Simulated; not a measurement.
How far is PAW off for AgBr?

```xyz
2
Lattice="-0.0876 2.8766 2.8766 2.8766 -0.0876 2.8766 2.8766 2.8766 -0.0876" Properties=species:S:1:pos:R:3 pbc="T T T"
Ag    0.0000    0.0000    0.0000
Br    2.8328    2.8328    2.8328
```

Atom numbers follow the list: Ag1, Br2.

The cell was built from the rocksalt type and relaxed in the same program; it needn't be a known or the stable phase. The listed cell was then made from it by scaling, straining or moving an atom.

Methods: DFT, PBE, PAW with the program's default frozen-core files, scalar-relativistic; DFT, PBE, all-electron PAW with datasets made for the crystal, scalar-relativistic; DFT, PBE, all-electron LAPW, scalar-relativistic.

For PAW: a Γ-centred 13×13×13 k mesh, Fermi–Dirac smearing of 0.03 eV, cutoff 420 eV, no spin polarisation. The crystal-made all-electron datasets (AE datasets) take a cutoff of 240 eV at this cell. LAPW targets a basis error of 0.25 meV/atom. The runs share mesh, smearing and spin set-up. Plane-wave (PAW) pressures include the program's estimate of the Pulay term.

Stress and pressure are positive in compression.

The change that made this cell: equal xy, yz and zx engineering shear strains of -3 %.

Spin–orbit coupling is left out, which moves gradients at and beside heavy atoms by some per cent and at worst by a factor of two.

```
                             quantity    PAW  AE datasets   LAPW
                       pressure (GPa)  -0.01         0.00  -0.01
                      stress yz (GPa)   0.22         0.22   0.22
                      stress xz (GPa)   0.22         0.22   0.22
                      stress xy (GPa)   0.22         0.22   0.22
                        band gap (eV)  0.683        0.684  0.684
field gradient Vzz at Ag1 (10²¹ V/m²)   0.59         0.59      –
field gradient Vzz at Br2 (10²¹ V/m²)  -2.84        -2.83      –
```

PAW's pressure differs from the LAPW value by about 0.01 GPa or less. Datasets made for the crystal and LAPW share parts of one code, so their agreement isn't an independent check.

Run times: 3 timed runs behind this (inputs of 2 atoms) took 10 to 65 s of wall time each, on one thread of Arm Neoverse V1. Launch command: `dft run input.yaml --threads 1 --pin off --max-ram 2048MiB --backend cpu --events-out ev --progress --plain --runs-dir out`. The hosts were shared with other jobs. The program was a development build.
